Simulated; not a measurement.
The elements of this relaxed trial crystal are hidden behind letters.

```
lattice vectors (Å)
   4.8628    0.0000    0.0000
  -2.4314    4.2113    0.0000
   0.0000    0.0000    8.1460
fractional positions
X 0.0000 0.0000 0.0000
Z 0.6667 0.3333 0.3644
Z 0.3333 0.6667 0.6356
Q 0.6667 0.3333 0.7284
Q 0.3333 0.6667 0.2716
```

These are results of DFT PBE, scalar-relativistic, plane waves, PAW, not measurements. Settings of the last relaxation (5-atom cell): 420 eV, 12×12×6 k points, Gaussian smearing of 0.01 eV, no spin polarisation.

* Space group: P-3m1 (No. 164)
* Conventional cell: a = 4.863 Å, c = 8.146 Å
* Volume per atom: 33.36 Å³
* Density: 3.70 g/cm³
* Energy over the elements: −0.421 eV/atom
* Gap on the 12×12×6 mesh of the 5-atom cell: 0.21 eV

Energies are uncorrected and count from the elements' standard states at the same level.

Question: X is an s-block element of period 6, Z is a d-block element of period 5 and Q is a p-block element of period 3. Which elements are they?

Answer: X = Ba, Z = Y, Q = Si, so the formula is BaY2Si2. Density times volume gives a mean mass of 3.70 × 33.36/1.6605 = 74.3 u per atom, and this set has 74.3 u. Ba has 6 Si at 3.57 Å and 6 Y at 4.09 Å; around Y lie 4 Si at 2.91–2.97 Å, 3 Y at 3.57 Å and 3 Ba at 4.09 Å; around Si lie 4 Y at 2.91–2.97 Å and 3 Ba at 3.57 Å. Other sets within the hints have nearly the same mass, so mass alone doesn't settle it; this one was computed.

Kohn–Sham gaps at this level usually fall short of measured ones. A later test with randomly moved atoms came back to the same energy, though modes that don't fit the test's cell weren't probed. Another cell of BaY2Si2 relaxed alike, in I4/mmm, lies 27 meV/atom lower, so this cell isn't the stable form at this level.

Wall times with 5 atoms in the input, where recorded: PBE single point, 6.5 s; PBE cell relaxation (3 runs), 40 s to 2.9 min each. They ran on one thread of Intel Xeon Platinum 8259CL (Skylake/Cascade Lake). Launch command: `dft run input.yaml --threads 1 --pin off --max-ram 2560MiB --backend cpu --events-out ev --progress --plain --runs-dir out`. Each time covers all that its run computed. The hosts were shared, so the times are rough. The program was a development build.
